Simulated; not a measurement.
A relaxation computed with an electronic-structure code, from input to last step.

```yaml
crystal:
  lattice:
    - [3.2208074173, 1.8595340293, 5.4202447243]
    - [-3.2208074173, 1.8595340293, 5.4202447243]
    - [0.0, -3.7190680587, 5.4202447243]
  atoms:
    - { symbol: Rb, position: [0.5, 0.5, 0.5] }
    - { symbol: Rb, position: [0.0, 0.0, 0.0] }
    - { symbol: W, position: [0.1775, 0.3225, 0.75] }
    - { symbol: W, position: [0.75, 0.1775, 0.3225] }
    - { symbol: W, position: [0.3225, 0.75, 0.1775] }
    - { symbol: W, position: [0.8225, 0.6775, 0.25] }
    - { symbol: W, position: [0.25, 0.8225, 0.6775] }
    - { symbol: W, position: [0.6775, 0.25, 0.8225] }
basis:
  ecutwfc: 420
kpoints:
  mp_grid: { grid: [3, 3, 3] }
hamiltonian:
  xc: pbe
scf:
  occupations: { method: gaussian, width: 0.1 }
  lower_state_search: "off"
output:
  forces: true
  stress: true
  eigenvalues: true
relax:
  adjacent_minimum: "off"
  f_tol: 0.04
  max_steps: 70
  cell: { stress_tol: 0.4 }
```

```bash
dft run input.yaml --threads 1 --pin off --max-ram 2560MiB --backend cpu --events-out ev --progress --plain --runs-dir out
```

Method: DFT PBE, scalar-relativistic, plane waves, PAW.

Of 13 frames 10 are shown, positions in Å and forces in eV/Å; the SCF threshold varies from step to step. Steps run on the plane waves of an earlier cell, with a Pulay correction in the pressure. The basis is chosen afresh for the last frame, the zero of the energies, and at times for earlier ones too; energy and pressure step there, also at an unchanged geometry.

```xyz
8
Lattice="3.2208 1.8595 5.4202 -3.2208 1.8595 5.4202 0.0000 -3.7191 5.4202" Properties=species:S:1:pos:R:3:forces:R:3 pbc="T T T" step=1 free_energy_over_end_meV_per_atom=3212.68 pressure_GPa=-0.81
Rb    0.0000    0.0000    8.1304    0.0000    0.0000    0.0000
Rb    0.0000    0.0000    0.0000    0.0000    0.0000    0.0000
W    -0.4670   -1.8595    6.7753   -0.8239    0.0000    0.0000
W     1.8439    0.5253    6.7753    0.4119   -0.7135    0.0000
W    -1.3769    1.3342    6.7753    0.4119    0.7135    0.0000
W     0.4670    1.8595    9.4854    0.8239    0.0000    0.0000
W    -1.8439   -0.5253    9.4854   -0.4119    0.7135    0.0000
W     1.3769   -1.3342    9.4854   -0.4119   -0.7135    0.0000
8
Lattice="3.1759 1.8336 5.3336 -3.1759 1.8336 5.3336 0.0000 -3.6672 5.3336" Properties=species:S:1:pos:R:3:forces:R:3 pbc="T T T" step=2 free_energy_over_end_meV_per_atom=3037.32 pressure_GPa=-2.42
Rb    0.0000    0.0000    8.0004    0.0000    0.0000    0.0000
Rb    0.0000    0.0000    0.0000    0.0000    0.0000    0.0000
W    -0.6538   -1.8336    6.6670   -1.3330    0.0000    0.0000
W     1.9148    0.3506    6.6670    0.6665   -1.1544    0.0000
W    -1.2611    1.4830    6.6670    0.6665    1.1544    0.0000
W     0.6538    1.8336    9.3338    1.3330    0.0000    0.0000
W    -1.9148   -0.3506    9.3338   -0.6665    1.1544    0.0000
W     1.2611   -1.4830    9.3338   -0.6665   -1.1544    0.0000
8
Lattice="3.0476 1.7595 5.0627 -3.0476 1.7595 5.0627 0.0000 -3.5190 5.0627" Properties=species:S:1:pos:R:3:forces:R:3 pbc="T T T" step=4 free_energy_over_end_meV_per_atom=2413.45 pressure_GPa=-3.80
Rb    0.0000    0.0000    7.5940    0.0000    0.0000    0.0000
Rb    0.0000    0.0000    0.0000    0.0000    0.0000    0.0000
W    -1.0036   -1.7595    6.3284   -2.6844    0.0000    0.0000
W     2.0256    0.0106    6.3284    1.3422   -2.3247    0.0000
W    -1.0220    1.7489    6.3284    1.3422    2.3247    0.0000
W     1.0036    1.7595    8.8597    2.6844    0.0000    0.0000
W    -2.0256   -0.0106    8.8597   -1.3422    2.3247    0.0000
W     1.0220   -1.7489    8.8597   -1.3422   -2.3247    0.0000
8
Lattice="2.9999 1.7320 4.9197 -2.9999 1.7320 4.9197 0.0000 -3.4640 4.9197" Properties=species:S:1:pos:R:3:forces:R:3 pbc="T T T" step=5 free_energy_over_end_meV_per_atom=1930.73 pressure_GPa=-0.89
Rb    0.0000    0.0000    7.3796    0.0000    0.0000    0.0000
Rb    0.0000    0.0000    0.0000    0.0000    0.0000    0.0000
W    -1.1695   -1.7320    6.1497   -4.0967    0.0000    0.0000
W     2.0847   -0.1468    6.1497    2.0484   -3.5479    0.0000
W    -0.9152    1.8788    6.1497    2.0484    3.5479    0.0000
W     1.1695    1.7320    8.6095    4.0967    0.0000    0.0000
W    -2.0847    0.1468    8.6095   -2.0484    3.5479    0.0000
W     0.9152   -1.8788    8.6095   -2.0484   -3.5479    0.0000
8
Lattice="2.9813 1.7212 4.8101 -2.9813 1.7212 4.8101 0.0000 -3.4425 4.8101" Properties=species:S:1:pos:R:3:forces:R:3 pbc="T T T" step=6 free_energy_over_end_meV_per_atom=1289.30 pressure_GPa=3.08
Rb    0.0000    0.0000    7.2152    0.0000    0.0000    0.0000
Rb    0.0000    0.0000    0.0000    0.0000    0.0000    0.0000
W    -1.3427   -1.7212    6.0127   -4.8537    0.0000    0.0000
W     2.1620   -0.3021    6.0127    2.4269   -4.2035    0.0000
W    -0.8193    2.0234    6.0127    2.4269    4.2035    0.0000
W     1.3427    1.7212    8.4177    4.8537    0.0000    0.0000
W    -2.1620    0.3021    8.4177   -2.4269    4.2035    0.0000
W     0.8193   -2.0234    8.4177   -2.4269   -4.2035    0.0000
8
Lattice="3.1747 1.8329 4.6697 -3.1747 1.8329 4.6697 0.0000 -3.6658 4.6697" Properties=species:S:1:pos:R:3:forces:R:3 pbc="T T T" step=8 free_energy_over_end_meV_per_atom=245.87 pressure_GPa=10.56
Rb    0.0000    0.0000    7.0045    0.0000    0.0000    0.0000
Rb    0.0000    0.0000    0.0000    0.0000    0.0000    0.0000
W    -1.7991   -1.8329    5.8371    0.6209    0.0000    0.0000
W     2.4869   -0.6416    5.8371   -0.3105    0.5377    0.0000
W    -0.6878    2.4745    5.8371   -0.3105   -0.5377    0.0000
W     1.7991    1.8329    8.1720   -0.6209    0.0000    0.0000
W    -2.4869    0.6416    8.1720    0.3105   -0.5377    0.0000
W     0.6878   -2.4745    8.1720    0.3105    0.5377    0.0000
8
Lattice="3.3318 1.9236 4.5046 -3.3318 1.9236 4.5046 0.0000 -3.8472 4.5046" Properties=species:S:1:pos:R:3:forces:R:3 pbc="T T T" step=9 free_energy_over_end_meV_per_atom=101.36 pressure_GPa=-2.00
Rb    0.0000    0.0000    6.7568    0.0000    0.0000    0.0000
Rb    0.0000    0.0000    0.0000    0.0000    0.0000    0.0000
W    -1.8899   -1.9236    5.6307   -1.5998    0.0000    0.0000
W     2.6108   -0.6749    5.6307    0.7999   -1.3855    0.0000
W    -0.7209    2.5985    5.6307    0.7999    1.3855    0.0000
W     1.8899    1.9236    7.8830    1.5998    0.0000    0.0000
W    -2.6108    0.6749    7.8830   -0.7999    1.3855    0.0000
W     0.7209   -2.5985    7.8830   -0.7999   -1.3855    0.0000
8
Lattice="3.4170 1.9728 4.2405 -3.4170 1.9728 4.2405 0.0000 -3.9456 4.2405" Properties=species:S:1:pos:R:3:forces:R:3 pbc="T T T" step=10 free_energy_over_end_meV_per_atom=17.55 pressure_GPa=4.22
Rb    0.0000    0.0000    6.3608    0.0000    0.0000    0.0000
Rb    0.0000    0.0000    0.0000    0.0000    0.0000    0.0000
W    -2.0159   -1.9728    5.3006    0.2450    0.0000    0.0000
W     2.7164   -0.7594    5.3006   -0.1225    0.2122    0.0000
W    -0.7005    2.7322    5.3006   -0.1225   -0.2122    0.0000
W     2.0159    1.9728    7.4209   -0.2450    0.0000    0.0000
W    -2.7164    0.7594    7.4209    0.1225   -0.2122    0.0000
W     0.7005   -2.7322    7.4209    0.1225    0.2122    0.0000
8
Lattice="3.5117 2.0275 4.2301 -3.5117 2.0275 4.2301 0.0000 -4.0550 4.2301" Properties=species:S:1:pos:R:3:forces:R:3 pbc="T T T" step=12 free_energy_over_end_meV_per_atom=0.28 pressure_GPa=0.03
Rb    0.0000    0.0000    6.3452    0.0000    0.0000    0.0000
Rb    0.0000    0.0000    0.0000    0.0000    0.0000    0.0000
W    -2.1033   -2.0275    5.2876   -0.0255    0.0000    0.0000
W     2.8075   -0.8078    5.2876    0.0127   -0.0221    0.0000
W    -0.7042    2.8353    5.2876    0.0127    0.0221    0.0000
W     2.1033    2.0275    7.4027    0.0255    0.0000    0.0000
W    -2.8075    0.8078    7.4027   -0.0127    0.0221    0.0000
W     0.7042   -2.8353    7.4027   -0.0127   -0.0221    0.0000
8
Lattice="3.5117 2.0275 4.2301 -3.5117 2.0275 4.2301 0.0000 -4.0550 4.2301" Properties=species:S:1:pos:R:3:forces:R:3 pbc="T T T" step=13 free_energy_over_end_meV_per_atom=0.00 pressure_GPa=0.02
Rb    0.0000    0.0000    6.3452    0.0000    0.0000    0.0000
Rb    0.0000    0.0000    0.0000    0.0000    0.0000    0.0000
W    -2.1033   -2.0275    5.2876   -0.0266    0.0000    0.0000
W     2.8075   -0.8078    5.2876    0.0133   -0.0230    0.0000
W    -0.7042    2.8353    5.2876    0.0133    0.0230    0.0000
W     2.1033    2.0275    7.4027    0.0266    0.0000    0.0000
W    -2.8075    0.8078    7.4027   -0.0133    0.0230    0.0000
W     0.7042   -2.8353    7.4027   -0.0133   -0.0230    0.0000
```

The start puts this composition into another compound's structure type, which needn't suit it. At the end the space group is R-3c (tolerance 0.05 Å).

Time: 51 s on 1 thread of Arm Neoverse V2 (shared host), peak memory 0.45 GiB.

The k mesh is coarse. Spin–orbit coupling is left out, which can shift energies with elements as heavy as these.